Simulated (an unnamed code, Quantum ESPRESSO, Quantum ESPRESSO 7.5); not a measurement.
## Ballistic transmission: Pd chain with a Cl atom bridging one bond

Aim: the zero-bias transmission with pwcond for this junction: Pd chain with a Cl atom bridging one bond.

Calculated with Quantum ESPRESSO 7.5; plane-wave DFT, PBE, GBRV ultrasoft pseudopotentials (cross-check by the unnamed code with PAW datasets).

### Step 1. Starting point

The cell holds 15 atoms: 14 Pd and 1 Cl. Its edges and angles: a = 7.500 Å, b = 7.500 Å, c = 35.200 Å, α = 90.0°, β = 90.0°, γ = 90.0°. Regions: left lead, 7 atoms (7 Pd); channel, 1 atom (1 Cl); right lead, 7 atoms (7 Pd). Vacuum lies along a and b. The structure is stacked along c, and the current runs across the ab planes.

Coordinates:

```cif
data_structure
_symmetry_space_group_name_H-M 'P 1'
_symmetry_Int_Tables_number 1
_cell_length_a 7.5000
_cell_length_b 7.5000
_cell_length_c 35.2000
_cell_angle_alpha 90.000
_cell_angle_beta 90.000
_cell_angle_gamma 90.000
_cell_volume 1980.00
loop_
_atom_site_label
_atom_site_type_symbol
_atom_site_fract_x
_atom_site_fract_y
_atom_site_fract_z
_atom_site_occupancy
Pd1 Pd 0.50000 0.50000 0.00000 1
Pd2 Pd 0.50000 0.50000 0.07102 1
Pd3 Pd 0.50000 0.50000 0.14205 1
Pd4 Pd 0.50000 0.50000 0.21307 1
Pd5 Pd 0.50000 0.50000 0.28409 1
Pd6 Pd 0.50000 0.50000 0.35511 1
Pd7 Pd 0.50000 0.50000 0.42614 1
Cl8 Cl 0.72029 0.50000 0.46449 1
Pd9 Pd 0.50000 0.50000 0.50284 1
Pd10 Pd 0.50000 0.50000 0.57386 1
Pd11 Pd 0.50000 0.50000 0.64489 1
Pd12 Pd 0.50000 0.50000 0.71591 1
Pd13 Pd 0.50000 0.50000 0.78693 1
Pd14 Pd 0.50000 0.50000 0.85795 1
Pd15 Pd 0.50000 0.50000 0.92898 1
```

This run has no spin polarisation although its electron count is odd. A spin-polarised state was not tried and may lie lower.

### Step 2. Self-consistent run

One periodic cell holds a stretch of lead, the junction and more lead; the atoms stay as built.

Input file scf.in:

```
&control
  prefix = 'scf'
  outdir = './out'
  pseudo_dir = './pseudo'
  calculation = 'scf'
  tprnfor = .true.
/
&system
  ibrav = 0
  nat = 15
  ntyp = 2
  ecutwfc = 34
  ecutrho = 170
  occupations = 'smearing'
  smearing = 'mv'
  degauss = 0.01
/
&electrons
  conv_thr = 1e-07
  mixing_beta = 0.25
  electron_maxstep = 120
  mixing_mode = 'local-TF'
/
ATOMIC_SPECIES
  Pd  106.4200  pd_pbe_v1.4.uspp.F.UPF
  Cl  35.4500  cl_pbe_v1.4.uspp.F.UPF
CELL_PARAMETERS angstrom
  7.50000000000000 0.00000000000000 0.00000000000000
  0.00000000000000 7.50000000000000 0.00000000000000
  0.00000000000000 0.00000000000000 35.20000000000000
ATOMIC_POSITIONS crystal
  Pd  0.500000000000 0.500000000000 0.000000000000
  Pd  0.500000000000 0.500000000000 0.071022727273
  Pd  0.500000000000 0.500000000000 0.142045454545
  Pd  0.500000000000 0.500000000000 0.213068181818
  Pd  0.500000000000 0.500000000000 0.284090909091
  Pd  0.500000000000 0.500000000000 0.355113636364
  Pd  0.500000000000 0.500000000000 0.426136363636
  Cl  0.720292693000 0.500000000000 0.464488636364
  Pd  0.500000000000 0.500000000000 0.502840909091
  Pd  0.500000000000 0.500000000000 0.573863636364
  Pd  0.500000000000 0.500000000000 0.644886363636
  Pd  0.500000000000 0.500000000000 0.715909090909
  Pd  0.500000000000 0.500000000000 0.786931818182
  Pd  0.500000000000 0.500000000000 0.857954545455
  Pd  0.500000000000 0.500000000000 0.928977272727
K_POINTS automatic
  1 1 3 0 0 0
```

On the command line:

```console
$ OMP_NUM_THREADS=1 mpirun -n 4 pw.x -nk 1 -in scf.in > scf.out
```

The program printed:

```text
Program PWSCF v.7.5 starts
[citation notice left out]

     Parallel version (MPI & OpenMP), running on       4 processor cores
     Number of MPI processes:                 4
     Threads/MPI process:                     1

     MPI processes distributed on     1 nodes
[...]
Current dimensions of program PWSCF are:
     Max number of different atomic species (ntypx) = 10
     Max number of k-points (npk) =  40000
     Max angular momentum in pseudopotentials (lmaxx) =  4
     Message from routine setup:
     using ibrav=0 with symmetry is DISCOURAGED, use correct ibrav instead

     R & G space division:  proc/nbgrp/npool/nimage =       4
     Subspace diagonalization in iterative solution of the eigenvalue problem:
     a serial algorithm will be used

     Parallelization info
     --------------------
     sticks:   dense  smooth     PW     G-vecs:    dense   smooth      PW
     Min         677     544    138               124989    89476   11390
     Max         678     545    139               125014    89493   11401
     Sum        2709    2177    553               499985   357935   45581

     Using Slab Decomposition

     bravais-lattice index     =            0
     lattice parameter (alat)  =      14.1729  a.u.
     unit-cell volume          =   13361.7023 (a.u.)^3
     number of atoms/cell      =           15
     number of atomic types    =            2
     number of electrons       =       231.00
     number of Kohn-Sham states=          139
     kinetic-energy cutoff     =      34.0000  Ry
     charge density cutoff     =     170.0000  Ry
     scf convergence threshold =      1.0E-07
     mixing beta               =       0.2500
     number of iterations used =            8  local-TF  mixing
     Exchange-correlation=  SLA  PW   PBX  PBC
                           (   1   4   3   4   0   0   0)

     celldm(1)=  14.172946  celldm(2)=   0.000000  celldm(3)=   0.000000
     celldm(4)=   0.000000  celldm(5)=   0.000000  celldm(6)=   0.000000

     crystal axes: (cart. coord. in units of alat)
               a(1) = (   1.000000   0.000000   0.000000 )
               a(2) = (   0.000000   1.000000   0.000000 )
               a(3) = (   0.000000   0.000000   4.693333 )

     reciprocal axes: (cart. coord. in units 2 pi/alat)
               b(1) = (  1.000000  0.000000  0.000000 )
               b(2) = (  0.000000  1.000000  0.000000 )
               b(3) = (  0.000000  0.000000  0.213068 )

     PseudoPot. # 1 for Pd read from file:
     ./pseudo/pd_pbe_v1.4.uspp.F.UPF
     Pseudo is Ultrasoft + core correction, Zval = 16.0
     Generated by new atomic code, or converted to UPF format
     Using radial grid of  887 points,  6 beta functions with:
                l(1) =   0
                l(2) =   0
                l(3) =   1
                l(4) =   1
                l(5) =   2
                l(6) =   2
     Q(r) pseudized with  8 coefficients,  rinner =    1.130   1.130   1.130
                                                       1.130   1.130

     PseudoPot. # 2 for Cl read from file:
     ./pseudo/cl_pbe_v1.4.uspp.F.UPF
     Pseudo is Ultrasoft + core correction, Zval =  7.0
     Generated by new atomic code, or converted to UPF format
     Using radial grid of  909 points,  6 beta functions with:
                l(1) =   0
                l(2) =   0
                l(3) =   1
                l(4) =   1
                l(5) =   2
                l(6) =   2
     Q(r) pseudized with  8 coefficients,  rinner =    1.300   1.300   1.300
                                                       1.300   1.300

     atomic species   valence    mass     pseudopotential
     Pd               16.00   106.42000     Pd( 1.00)
     Cl                7.00    35.45000     Cl( 1.00)

      2 Sym. Ops. (no inversion) found

   Cartesian axes

     site n.     atom                  positions (alat units)
         1        Pd     tau(   1) = (   0.5000000   0.5000000   0.0000000  )
         2        Pd     tau(   2) = (   0.5000000   0.5000000   0.3333333  )
         3        Pd     tau(   3) = (   0.5000000   0.5000000   0.6666667  )
         4        Pd     tau(   4) = (   0.5000000   0.5000000   1.0000000  )
         5        Pd     tau(   5) = (   0.5000000   0.5000000   1.3333333  )
         6        Pd     tau(   6) = (   0.5000000   0.5000000   1.6666667  )
         7        Pd     tau(   7) = (   0.5000000   0.5000000   2.0000000  )
         8        Cl     tau(   8) = (   0.7202927   0.5000000   2.1800000  )
         9        Pd     tau(   9) = (   0.5000000   0.5000000   2.3600000  )
        10        Pd     tau(  10) = (   0.5000000   0.5000000   2.6933333  )
        11        Pd     tau(  11) = (   0.5000000   0.5000000   3.0266667  )
        12        Pd     tau(  12) = (   0.5000000   0.5000000   3.3600000  )
        13        Pd     tau(  13) = (   0.5000000   0.5000000   3.6933333  )
        14        Pd     tau(  14) = (   0.5000000   0.5000000   4.0266667  )
        15        Pd     tau(  15) = (   0.5000000   0.5000000   4.3600000  )

     number of k points=     2  Marzari-Vanderbilt smearing, width (Ry)=  0.0100
                       cart. coord. in units 2pi/alat
        k(    1) = (   0.0000000   0.0000000   0.0000000), wk =   0.6666667
        k(    2) = (   0.0000000   0.0000000   0.0710227), wk =   1.3333333

     Dense  grid:   499985 G-vectors     FFT dimensions: (  60,  60, 288)

     Smooth grid:   357935 G-vectors     FFT dimensions: (  54,  54, 250)

     Estimated max dynamical RAM per process >     624.76 MB

     Estimated total dynamical RAM >       2.44 GB

     Initial potential from superposition of free atoms

     starting charge     223.9999, renormalised to     231.0000

     negative rho (up, down):  1.081E+00 0.000E+00
     Starting wfcs are  172 randomized atomic wfcs

     total cpu time spent up to now is        4.6 secs

     per-process dynamical memory:   174.7 Mb

     Self-consistent Calculation

     iteration #  1     ecut=    34.00 Ry     beta= 0.25
     Davidson diagonalization with overlap
     ethr =  1.00E-02,  avg # of iterations =  2.0

     negative rho (up, down):  1.437E+00 0.000E+00

     total cpu time spent up to now is       16.1 secs

     total energy              =   -2812.39602557 Ry
     estimated scf accuracy    <     167.75102850 Ry

     iteration #  2     ecut=    34.00 Ry     beta= 0.25
[...]
negative rho (up, down):  1.701E+00 0.000E+00

[...]
total energy              =   -2812.50677699 Ry
     estimated scf accuracy    <      20.41437091 Ry

[...]
iteration # 12     ecut=    34.00 Ry     beta= 0.25
[...]
negative rho (up, down):  1.106E+00 0.000E+00

[...]
total energy              =   -2812.61663487 Ry
     estimated scf accuracy    <       0.00324771 Ry

     iteration # 13     ecut=    34.00 Ry     beta= 0.25
[...]
negative rho (up, down):  1.081E+00 0.000E+00

[...]
total energy              =   -2812.61595995 Ry
     estimated scf accuracy    <       0.00115413 Ry

     iteration # 14     ecut=    34.00 Ry     beta= 0.25
[...]
c_bands:  2 eigenvalues not converged
[...]
negative rho (up, down):  1.071E+00 0.000E+00

[...]
total energy              =   -2812.61583578 Ry
     estimated scf accuracy    <       0.00212726 Ry

[...]
iteration # 17     ecut=    34.00 Ry     beta= 0.25
[...]
negative rho (up, down):  1.062E+00 0.000E+00

[...]
total energy              =   -2812.61564485 Ry
     estimated scf accuracy    <       0.00016429 Ry

     iteration # 18     ecut=    34.00 Ry     beta= 0.25
[...]
negative rho (up, down):  1.062E+00 0.000E+00

[...]
total energy              =   -2812.61567845 Ry
     estimated scf accuracy    <       0.00008084 Ry

     iteration # 19     ecut=    34.00 Ry     beta= 0.25
[...]
negative rho (up, down):  1.062E+00 0.000E+00

[...]
total energy              =   -2812.61567658 Ry
     estimated scf accuracy    <       0.00008269 Ry

     iteration # 20     ecut=    34.00 Ry     beta= 0.25
[...]
negative rho (up, down):  1.062E+00 0.000E+00

[...]
total energy              =   -2812.61568695 Ry
     estimated scf accuracy    <       0.00007831 Ry

     iteration # 21     ecut=    34.00 Ry     beta= 0.25
[...]
negative rho (up, down):  1.062E+00 0.000E+00

[...]
total energy              =   -2812.61568849 Ry
     estimated scf accuracy    <       0.00000558 Ry

     iteration # 22     ecut=    34.00 Ry     beta= 0.25
[...]
negative rho (up, down):  1.062E+00 0.000E+00

[...]
total energy              =   -2812.61568908 Ry
     estimated scf accuracy    <       0.00000058 Ry

     iteration # 23     ecut=    34.00 Ry     beta= 0.25
[...]
negative rho (up, down):  1.062E+00 0.000E+00

[...]
total energy              =   -2812.61568928 Ry
     estimated scf accuracy    <       0.00000011 Ry

     iteration # 24     ecut=    34.00 Ry     beta= 0.25
[...]
negative rho (up, down):  1.062E+00 0.000E+00

[...]
End of self-consistent calculation

          k = 0.0000 0.0000 0.0000 ( 44747 PWs)   bands (ev):

   -52.4733 -52.3720 -52.3696 -52.3410 -52.2778 -52.2106 -52.1642 -52.0900
   -52.0344 -51.9940 -51.9752 -51.9162 -51.8871 -51.8204 -51.7906 -51.7803
   -51.4926 -51.4793 -51.4632 -51.4631 -51.4481 -51.4479 -51.4196 -51.4092
   -51.4084 -51.4039 -51.3989 -51.3894 -51.3799 -51.3733 -51.3718 -51.3715
   -51.3694 -51.3691 -51.3685 -51.3563 -51.3367 -51.3367 -51.3087 -51.3086
   -51.3069 -51.3068 -18.8218  -8.4346  -8.1378  -7.0259  -6.8257  -6.6595
    -6.4787  -6.0656  -5.9520  -5.4019  -5.3963  -5.3267  -5.3182  -5.1961
    -5.1957  -5.1861  -5.1029  -5.0353  -5.0295  -4.8869  -4.7732  -4.6262
    -4.5921  -4.4535  -4.3530  -4.2032  -4.1922  -4.1321  -4.0593  -3.9697
    -3.9675  -3.9370  -3.9160  -3.9115  -3.8915  -3.8831  -3.8279  -3.8262
    -3.7841  -3.7547  -3.7272  -3.7240  -3.6616  -3.6250  -3.6210  -3.5848
    -3.5570  -3.5344  -3.5073  -3.4927  -3.4662  -3.4190  -3.4150  -3.4064
    -3.3980  -3.3525  -3.3361  -3.3261  -3.3228  -3.3120  -3.3077  -3.3009
    -3.2410  -3.2294  -3.2242  -3.1431  -3.1348  -3.0106  -2.9565  -2.8836
    -2.8603  -2.8336  -2.7804  -2.7563  -2.7126  -2.6456  -2.6356  -2.6089
    -2.5581  -2.2114  -2.0040  -1.4621  -1.1107  -0.3129  -0.0277   0.9270
     0.9373   1.0722   1.1143   1.1145   1.1975   1.2696   1.4978   1.6744
     1.7671   1.8665   1.9773

          k = 0.0000 0.0000 0.0710 ( 44760 PWs)   bands (ev):

   -52.4733 -52.3765 -52.3619 -52.3454 -52.2752 -52.2141 -52.1612 -52.0918
   -52.0293 -52.0072 -51.9594 -51.9286 -51.8803 -51.8229 -51.7878 -51.7819
   -51.4926 -51.4793 -51.4632 -51.4632 -51.4481 -51.4479 -51.4196 -51.4091
   -51.4085 -51.4039 -51.3990 -51.3894 -51.3799 -51.3734 -51.3718 -51.3715
   -51.3694 -51.3691 -51.3685 -51.3563 -51.3367 -51.3367 -51.3087 -51.3086
   -51.3069 -51.3068 -18.8218  -8.4346  -8.1378  -7.0259  -6.8226  -6.6782
    -6.4212  -6.2094  -5.7592  -5.4706  -5.4017  -5.3975  -5.3287  -5.3050
    -5.1882  -5.1790  -5.0508  -5.0117  -4.8509  -4.8476  -4.8208  -4.6546
    -4.5589  -4.5000  -4.3740  -4.3552  -4.1764  -4.1699  -4.0524  -3.9572
    -3.9167  -3.9114  -3.8900  -3.8861  -3.8341  -3.8270  -3.7930  -3.7921
    -3.7782  -3.7656  -3.7409  -3.7213  -3.7037  -3.6567  -3.6370  -3.5911
    -3.5877  -3.5508  -3.5274  -3.5069  -3.4977  -3.4519  -3.4298  -3.4243
    -3.3719  -3.3713  -3.3426  -3.3314  -3.3129  -3.3102  -3.2936  -3.2753
    -3.2457  -3.2167  -3.1563  -3.1418  -3.0740  -3.0205  -2.9959  -2.9338
    -2.8789  -2.8187  -2.7753  -2.7345  -2.6945  -2.6578  -2.6501  -2.6415
    -2.4762  -2.3006  -1.9117  -1.5614  -0.9883  -0.5175   0.2507   0.6772
     0.9471   0.9600   1.0763   1.1547   1.3365   1.3743   1.5480   1.5713
     1.7855   1.9839   1.9925

     the Fermi energy is    -2.7406 ev

!    total energy              =   -2812.61568936 Ry
     estimated scf accuracy    <       0.00000004 Ry
     smearing contrib. (-TS)   =      -0.00439225 Ry
     internal energy E=F+TS    =   -2812.61129711 Ry

     The total energy is F=E-TS. E is the sum of the following terms:
     one-electron contribution =   -3820.86409544 Ry
     hartree contribution      =    1936.61218289 Ry
     xc contribution           =    -446.81528698 Ry
     ewald contribution        =    -481.54409758 Ry

     convergence has been achieved in  24 iterations

     negative rho (up, down):  1.062E+00 0.000E+00

     Forces acting on atoms (cartesian axes, Ry/au):

     atom    1 type  1   force =    -0.00033695    0.00000000    0.00107687
     atom    2 type  1   force =     0.00012443    0.00000000    0.00174308
     atom    3 type  1   force =    -0.00022289    0.00000000   -0.00063219
     atom    4 type  1   force =     0.00001141    0.00000000   -0.00104596
     atom    5 type  1   force =     0.00113398    0.00000000   -0.00297605
     atom    6 type  1   force =     0.00216068    0.00000000   -0.01391175
     atom    7 type  1   force =    -0.05763768    0.00000000   -0.03577310
     atom    8 type  2   force =     0.10953083    0.00000000    0.00004831
     atom    9 type  1   force =    -0.05763526    0.00000000    0.03583490
     atom   10 type  1   force =     0.00216032    0.00000000    0.01382937
     atom   11 type  1   force =     0.00113299    0.00000000    0.00302688
     atom   12 type  1   force =     0.00001268    0.00000000    0.00097420
     atom   13 type  1   force =    -0.00022181    0.00000000    0.00067958
     atom   14 type  1   force =     0.00012536    0.00000000   -0.00180024
     atom   15 type  1   force =    -0.00033810    0.00000000   -0.00107390

     Total force =     0.147076     Total SCF correction =     0.000384

[...]
=------------------------------------------------------------------------------=
   JOB DONE.
=------------------------------------------------------------------------------=
```

Run time: 4.1 min. Hardware: 4 MPI ranks of Arm Neoverse V2, shared host; peak memory 2.5 GiB; 16 min of CPU time.

This step gave:

| Property | Result |
| --- | --- |
| free energy | -38267.5859 eV |
| Fermi energy | -2.741 eV |

The program's own clock; routines nest. Time by routine:

```tsv
routine	wall time (s)	calls
PWSCF	246.7	1
electrons	239.4	1
c_bands	163.5	24
cegterg	160.9	48
h_psi	92.38	212
fftw	71.33	35452
vloc_psi	62.37	212
sum_band	41.56	24
calbec	22.4	268
newd	18.6	25
h_psi:calbec	14.63	212
add_vuspsi	14.54	212
s_psi	14.49	212
mix_rho	14.18	24
```

The run needed 24 iterations to bring the estimated error under 1e-07 Ry; the largest force on any atom, held or free, is 2.82 eV/Å.

(Continued in part 2 of 4.)

[Logs are printed without paths, hosts, clocks, repeated set-up lines and the standing remarks that a program may print on its own settings, such as how far it seeks lower states.]

[Hosts, paths, dates, database ids (printed as entryN), source tags and the programs' standing remarks are cut or masked in the printed files.]

[Maps of the electrostatic potential energy from the unnamed code leave out the sawtooth potential of an applied field or a dipole correction, so their vacuum need not be flat; planar profiles and work functions include it.]
